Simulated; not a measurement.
**Equation of state of strontium, hcp**

Computed with an electronic-structure code, DFT, RPBE, plane waves (420 eV) with PAW, scalar-relativistic. (PAW data from PBE, frozen cores regenerated.)

The cell is scaled uniformly from the relaxed one, with fractional coordinates and shape fixed. Energies are extrapolated to zero smearing, pressures are those at the given smearing. Magnetic state: spin not included.

```csv
V (Å³/atom),E − E₀ (meV/atom),P (GPa)
51.670,34.0,1.70
54.018,14.4,1.04
56.367,3.4,0.49
58.715,0.0,0.01
61.064,2.9,-0.39
63.413,11.2,-0.73
65.761,24.1,-1.02
```

Q: Fit a third-order Birch-Murnaghan equation.

A: V₀ = 58.75 Å³/atom, B₀ = 10.8 GPa, B₀′ = 3.0.

Run times: 7 timed runs behind this (RPBE equation of state; inputs of 2 atoms) took 1.6 to 2.8 s of wall time each (median 1.8 s), on 2 threads of Arm Neoverse V1. The hosts were shared, and the program was a development build.
